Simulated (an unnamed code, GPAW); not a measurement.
SnBrF: PBE in single-zeta orbitals, run from Python

These are simulated results from GPAW 26.7.0, not measurements. The cell was built from a prototype and was relaxed with r2SCAN in plane waves (unnamed code). It may be hypothetical. It is a single sheet, repeated along a and b, with vacuum along c. All runs are without spin polarisation.

In-plane lattice: a = 4.061 Å, b = 4.061 Å, γ = 120.0°; thickness between the outer nuclei 2.45 Å. Sn is surrounded by 3 F at 2.43 Å and 3 Br at 2.97 Å; F is surrounded by 3 Sn at 2.43 Å; Br is surrounded by 3 Sn at 2.97 Å.

The basis is minimal: single zeta, one radial function for each shell that the log's basis lists. It describes the filled bands fairly and the empty ones poorly.

The script, run.py:

```python
import json
from ase import Atoms
from gpaw import GPAW, PW, FermiDirac

atoms = Atoms(['Sn', 'F', 'Br'],
              cell=[[4.061425, -0.0, -0.0], [-2.030712, 3.517297, 0.0], [-0.0, -0.0, 29.082636]],
              scaled_positions=[[0.0, 0.0, 0.323139], [0.333333, 0.666667, 0.344706], [0.666667, 0.333333, 0.260544]],
              pbc=True)
calc = GPAW(mode='lcao', basis='sz(dzp)', h=0.2, xc='PBE', kpts={'size': (6, 6, 1), 'gamma': True},
            occupations=FermiDirac(0.02), maxiter=100, legacy_gpaw=True, txt='gpaw.txt')
atoms.calc = calc
res = {'energy': atoms.get_potential_energy(force_consistent=True)}
res['electrons'] = calc.get_number_of_electrons()
res['k'] = calc.get_ibz_k_points().tolist()
res['levels'] = [calc.get_eigenvalues(kpt=i).tolist() for i in range(len(res['k']))]
points = [[0.0, 0.0, 0.0], [0.5, 0.0, 0.0], [0.333333, 0.333333, 0.0], [0.3, 0.0, 0.0]]
bands = calc.fixed_density(kpts=points, symmetry='off', txt='bands.txt')
res['points'] = [bands.get_eigenvalues(kpt=i).tolist() for i in range(len(points))]
json.dump(res, open('results.json', 'w'))
print('free energy (eV):', round(res['energy'], 5))
```

Command: `python run.py`.

The log gpaw.txt, trimmed of paths, versions and times, then the last line on the terminal. An iter line gives the energy in eV and the logarithms of the changes of orbitals (plane waves alone) and density (c: converged):

```
___ ___ ___ _ _ _
 |   |   |_  | | | |

 | | | | | . | | | |

 |__ |  _|___|_____|  26.7.0
 |___|_|

Input parameters:
  basis: sz(dzp)
  h: 0.2
  kpts: {gamma: True,
         size: (6, 6, 1)}
  maxiter: 100
  mode: lcao
  occupations: {fixmagmom: False,
                name: fermi-dirac,
                width: 0.02}
  xc: PBE

System changes: positions, numbers, cell, pbc, initial_charges, initial_magmoms

Initialize ...

species:
  Sn:
    name:    Tin
    Z:       50.0
    valence: 14
    core:    36
    charge:  0.0  # [|e|]
    compensation charges:
      type: gauss
      rc: 0.38  # [Å]
      lmax: 2
    cutoffs:
      filter: 2.23  # [Å]
      core: 2.35  # [Å]
    projectors
    | kind |    occ | energy [eV] | rcut [Å] |

    |------|--------|-------------|----------|

    |   5s |  2.000 |     -10.538 |    1.201 |

    |   5p |  2.000 |      -3.696 |    1.270 |

    |   4d | 10.000 |     -25.845 |    1.185 |

    |    s |        |      16.674 |    1.201 |

    |    p |        |      23.515 |    1.270 |

    |    d |        |       1.367 |    1.185 |

    LCAO basis set for Sn:
      Name: sz(dzp)
      Number of radial functions: 3
      Number of spherical harmonics: 9
        l=0, rc=7.1250 Bohr: 5s-sz confined orbital
        l=1, rc=9.5469 Bohr: 5p-sz confined orbital
        l=2, rc=4.0625 Bohr: 4d-sz confined orbital
      Number of RI-basis functions 0

  F:
    name:    Fluorine
    Z:       9.0
    valence: 7
    core:    2
    charge:  0.0  # [|e|]
    compensation charges:
      type: gauss
      rc: 0.20  # [Å]
      lmax: 2
    cutoffs:
      filter: 1.14  # [Å]
      core: 0.74  # [Å]
    projectors
    | kind |    occ | energy [eV] | rcut [Å] |

    |------|--------|-------------|----------|

    |   2s |  2.000 |     -29.898 |    0.635 |

    |   2p |  5.000 |     -11.110 |    0.635 |

    |    s |        |      -2.687 |    0.635 |

    |    p |        |      16.102 |    0.635 |

    |    d |        |       0.000 |    0.635 |

    LCAO basis set for F:
      Name: sz(dzp)
      Number of radial functions: 2
      Number of spherical harmonics: 4
        l=0, rc=3.8594 Bohr: 2s-sz confined orbital
        l=1, rc=4.8750 Bohr: 2p-sz confined orbital
      Number of RI-basis functions 0

  Br:
    name:    Bromine
    Z:       35.0
    valence: 7
    core:    28
    charge:  0.0  # [|e|]
    compensation charges:
      type: gauss
      rc: 0.35  # [Å]
      lmax: 2
    cutoffs:
      filter: 1.98  # [Å]
      core: 2.38  # [Å]
    projectors
    | kind |    occ | energy [eV] | rcut [Å] |

    |------|--------|-------------|----------|

    |   4s |  2.000 |     -20.121 |    1.111 |

    |   4p |  5.000 |      -7.861 |    1.111 |

    |    s |        |       7.091 |    1.111 |

    |    p |        |      19.351 |    1.111 |

    |    d |        |       0.000 |    1.111 |

    LCAO basis set for Br:
      Name: sz(dzp)
      Number of radial functions: 2
      Number of spherical harmonics: 4
        l=0, rc=5.3594 Bohr: 4s-sz confined orbital
        l=1, rc=6.8125 Bohr: 4p-sz confined orbital
      Number of RI-basis functions 0

Reference energy: -241627.021822  # eV

Spin-paired calculation

Convergence criteria:
 Maximum [total energy] change in last 3 cyles: 0.0005 eV / valence electron
 Maximum integral of absolute [dens]ity change: 0.0001 electrons / valence electron
 Maximum integral of absolute [eigenst]ate change: 4e-08 eV^2 / valence electron
 Maximum number of scf [iter]ations: 100
 (Square brackets indicate name in SCF output, whereas a 'c' in
 the SCF output indicates the quantity has converged.)

Symmetries present (total): 1

  ( 1  0  0)
  ( 0  1  0)
  ( 0  0  1)

36 k-points: 6 x 6 x 1 Monkhorst-Pack grid + [1/12,1/12,0.000000]
20 k-points in the irreducible part of the Brillouin zone
       k-points in crystal coordinates                weights
   0:     0.00000000    0.00000000    0.00000000          1/36
   1:     0.00000000    0.16666667    0.00000000          2/36
   2:     0.00000000    0.33333333    0.00000000          2/36
   3:     0.00000000    0.50000000    0.00000000          1/36
   4:     0.16666667   -0.33333333    0.00000000          2/36
   5:     0.16666667   -0.16666667    0.00000000          2/36
   6:     0.16666667    0.00000000    0.00000000          2/36
   7:     0.16666667    0.16666667    0.00000000          2/36
   8:     0.16666667    0.33333333    0.00000000          2/36
   9:     0.16666667    0.50000000    0.00000000          2/36
          ...
  19:     0.50000000    0.50000000    0.00000000          1/36

Wave functions: LCAO
  Diagonalizer: Serial LAPACK
  Atomic Correction: dense with blas
  Data-type: complex

Occupation numbers: Fermi-Dirac:
  width: 0.0200  # eV

Eigensolver
   LCAO using direct dense diagonalizer

Densities:
  Coarse grid: 16*16*144 grid
  Fine grid: 32*32*288 grid
  Total Charge: 0.000000

Density mixing:
  Method: separate
  Backend: msr1
  Linear mixing parameter: 0.05
  old densities: 10
  Width of damping distribution: 1.1
  Damping of long wavelength oscillations: 20

Hamiltonian:
  XC and Coulomb potentials evaluated on a 32*32*288 grid
  Using the PBE Exchange-Correlation functional
  Interpolation: tri-quintic (5. degree polynomial)
  Poisson solver: FastPoissonSolver using
    Stencil: 8*3+1=25 point O(h^6) finite-difference Laplacian
    FFT axes: [np.int64(0), np.int64(1), np.int64(2)]
    FST axes: []

XC parameters: PBE with 2 nearest neighbor stencil

Total number of cores used: 1

Number of atoms: 3
Number of atomic orbitals: 17
Number of bands in calculation: 17
Number of valence electrons: 28
Bands to converge: occupied
Positions:
   0 Sn     0.000000    0.000000    9.397734    ( 0.0000,  0.0000,  0.0000)
   1 F     -0.000002    2.344866   10.024959    ( 0.0000,  0.0000,  0.0000)
   2 Br     2.030715    1.172431    7.577306    ( 0.0000,  0.0000,  0.0000)

Unit cell:
           periodic     x           y           z      points  spacing
  1. axis:    yes    4.061425   -0.000000   -0.000000    16     0.2198
  2. axis:    yes   -2.030712    3.517297    0.000000    16     0.2198
  3. axis:    yes   -0.000000   -0.000000   29.082636   144     0.2020

  Lengths:   4.061425   4.061425  29.082636
  Angles:   90.000000  90.000000 119.999995

Effective grid spacing dv^(1/3) = 0.2242

iter:   1    -9.671643        c
iter:   2    -9.341048        c -1.27
iter:   3    -8.146559        c -1.30
iter:   4    -8.087063        c -1.95
iter:   5    -8.093947        c -2.17
iter:   6    -8.074344        c -2.21
iter:   7    -8.073983        c -2.84
iter:   8    -8.073278c       c -2.98
iter:   9    -8.073259c       c -3.70
iter:  10    -8.073258c       c -4.29c

Converged after 10 iterations.

Energy contributions relative to reference atoms: (reference = -241627.021822)

Kinetic:       +101.540275
Potential:      -92.151032
External:        +0.000000
XC:             -18.417249
Entropy (-ST):   -0.000000
Local:           +0.954749
SIC:             +0.000000
--------------------------
Free energy:     -8.073258
Extrapolated:    -8.073258

Showing only first 2 kpts
 Kpt  Band  Eigenvalues  Occupancy
  0    12     -5.18282    2.00000
  0    13     -4.78636    2.00000
  0    14     -1.48399    0.00000
  0    15      1.05648    0.00000

  1    12     -5.24533    2.00000
  1    13     -4.53183    2.00000
  1    14     -1.19599    0.00000
  1    15      0.74241    0.00000

Fermi level: -2.77760

Gap: 2.280 eV
Transition (v -> c):
  (s=0, k=14, n=13, [0.33, 0.33, 0.00]) -> (s=0, k=0, n=14, [0.00, 0.00, 0.00])
Direct/indirect transitions are different
Direct gap: 3.223 eV
Transition at: (s=0, k=10, n=13, [0.33, -0.33, 0.00])

free energy (eV): -8.07326
```

The gap in the log is over the mesh alone; results.json adds the listed points. PBE in single-zeta orbitals gives a gap of 2.28 eV. On the same cell, plane-wave PBE (unnamed code, 12×12×1 k points and the special points) gives a gap of 2.75 eV and r2SCAN a gap of 3.08 eV; on shared hosts these took about 18 and 48 core-seconds on the 3-atom cell. Spin-orbit coupling, left out in all these runs, can cut or reorder the gap by tenths of an eV, up to about 1 eV with Pb or Bi.

No spin-orbit coupling is included; it can move band edges with weight on the heavy atoms by tenths of an eV.
